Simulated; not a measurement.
The elements of this relaxed trial crystal are hidden behind letters.

```
lattice vectors (Å)
  -2.9026    2.9026    5.7924
   2.9026   -2.9026    5.7924
   2.9026    2.9026   -5.7924
fractional positions
X 0.5000 0.5000 0.0000
Z 0.7500 0.2500 0.5000
Z 0.2500 0.7500 0.5000
Z 0.0000 0.0000 0.0000
Q 0.3834 0.8538 0.0000
Q 0.8538 0.3834 0.0000
Q 0.6166 0.6166 0.4705
Q 0.1462 0.1462 0.5295
```

Method: DFT PBE, scalar-relativistic, plane waves, PAW. Settings of the last relaxation (8-atom cell): 420 eV, 8×8×8 k points, Gaussian smearing of 0.02 eV, no spin polarisation.

```
Space group                              : I-42m (No. 121)
Conventional cell                        : a = 5.805 Å, c = 11.585 Å
Volume per atom                          : 24.40 Å³
Density                                  : 4.52 g/cm³
Formation energy                         : −0.693 eV/atom
Gap on the 8×8×8 mesh of the 8-atom cell : 1.20 eV
```

Energies are uncorrected and count from the elements' standard states at the same level.

Question: X is a d-block element of period 4, Z is a d-block element of period 5 and Q is a p-block element of period 3. Which elements are they?

Answer: X = Zn, Z = Cd, Q = S, so the formula is ZnCd3S4. Density times volume gives a mean mass of 4.52 × 24.40/1.6605 = 66.4 u per atom, and this set has 66.4 u. Zn is surrounded by 4 S at 2.37 Å; around Cd on a site of symmetry -4 lie 4 S at 2.56 Å; S has 1 Zn at 2.37 Å and 3 Cd at 2.56–2.57 Å; 1 more site not described. Other sets within the hints have nearly the same mass, so mass alone doesn't settle it; this one was computed.

Kohn–Sham gaps at this level usually fall short of measured ones. A later test with randomly moved atoms came back to the same energy, though modes that don't fit the test's cell weren't probed.

Wall time of the runs with 8 atoms in the input, where recorded: PBE single point, 6.5 s; PBE cell relaxation (2 runs), 33 s to 2 min each. They ran on one thread of Intel Xeon Platinum 8488C (Sapphire Rapids). Launch command: `dft run input.yaml --threads 1 --pin off --max-ram 2560MiB --backend cpu --events-out ev --progress --plain --runs-dir out`. This isn't a like-for-like benchmark. The hosts were shared, and the program was a development build.
